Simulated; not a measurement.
Structure: an ordered 8-atom cell of AlGa₃N₄ on the zincblende lattice (P-43m), at its r2SCAN minimum. Space group P-43m (No. 215), cubic; a = 4.465 Å in the conventional setting, 11.13 Å³ an atom. Around Al lie 4 N at 1.89 Å; around N lie 1 Al at 1.89 Å and 3 Ga at 1.95 Å; around Ga lie 4 N at 1.95 Å.

The questions ask for values computed with an electronic-structure code on this geometry. No magnetic order and no zero-point or thermal motion; the cell was built from a prototype and may be hypothetical.

(1) What gap does PBE give, and where are the band edges?

(2) What does PBE+SOC give for the gap (6×6×6 mesh)?

(3) How does the gap change from PBE to r2SCAN (6×6×6)?

(4) Estimate the gap with HSE06 on 4×4×4.

(5) Estimate the gap with PBE0 on 4×4×4.

(6) How strongly does the crystal screen a field with clamped ions (r2SCAN)?

(7) What do these levels agree on?

Results:

(1) With PBE the gap is 2.36 eV and direct, at Γ.

(2) The PBE+SOC gap is direct at Γ: 2.35 eV. The gap differs by -0.01 eV from PBE's.

(3) With r2SCAN the gap is 2.82 eV and direct, at Γ. The gap differs by +0.46 eV from PBE's.

(4) With HSE06 the gap is 3.63 eV and direct, at Γ. The gap differs by +1.27 eV from PBE's.

(5) With PBE0 the gap is 4.33 eV and direct, at Γ. The gap differs by +1.97 eV from PBE's.

(6) The clamped-ion dielectric constant comes out as 5.12 in all directions. Born charges, averaged over directions: Al +2.57, N -2.63, Ga +2.64 e.

(7) r2SCAN covers 36 % of the step from PBE to HSE06, while HSE06 needs about 8 times r2SCAN's rough cost (on a coarser mesh). Spin-orbit coupling moves the least or the direct gap by up to 0.01 eV, so it can be left out where a tenth of an eV counts. Among these functionals the gap stays direct.

Only the levels marked +SOC include spin-orbit coupling.

Timing: 8 timed runs behind this (inputs of 8 atoms) took 4.3 to 64 s of wall time each (median 16 s), on 4 threads of Arm Neoverse V2. Of these: PBE band structure, 4.3 s; r2SCAN single point, 5.1 s; PBE relaxation, 13 s; r2SCAN relaxation, 17 s; PBE0 single point, 41 s; HSE06 single point, 42 s. Launch command: `dft run input.yaml --threads 4 --pin off --max-ram 6451MiB --backend cpu --events-out ev --progress --plain --runs-dir out`. The times give a sense of scale, and aren't a controlled comparison. The hosts were shared with other jobs. The program was a development build.
